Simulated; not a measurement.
## Vibrational response of AlPd

These are results of DFT PBE, scalar-relativistic, plane waves, PAW, not measurements. Plane waves to 420 eV; Γ-centred k mesh 20×20×20; Fermi-Dirac smearing of 0.15 eV. No spin polarisation. Phonons by linear response, acoustic sum rule imposed.

Equilibrium structure at this level:
```xyz
2
Lattice="3.0768 0.0000 0.0000 0.0000 3.0768 0.0000 0.0000 0.0000 3.0765" Properties=species:S:1:pos:R:3 pbc="T T T"
Al    0.0000    0.0000    0.0000
Pd    1.5384    1.5384    1.5383
```

It was reached by relaxing an invented guess, and it needn't be the stable form of this composition. In a metal, frequencies depend on the k mesh and the smearing, soft modes most.

(1) Is this structure stable against zone-centre distortions?

(2) List the optical modes at Γ (i marks imaginary ones).

Results:

(1) Yes, at Γ: no optical mode is imaginary. Strains and other wave vectors aren't tested by this run.

(2)
| frequency (cm⁻¹) | degeneracy |
| --- | --- |
| 223 | 3 |

The PBE phonon run behind this took 2 min (wall time) on one thread of Intel Xeon 6975P-C (Granite Rapids), with a peak memory of 1.6 GiB. The host was shared with other jobs. The program was a development build.
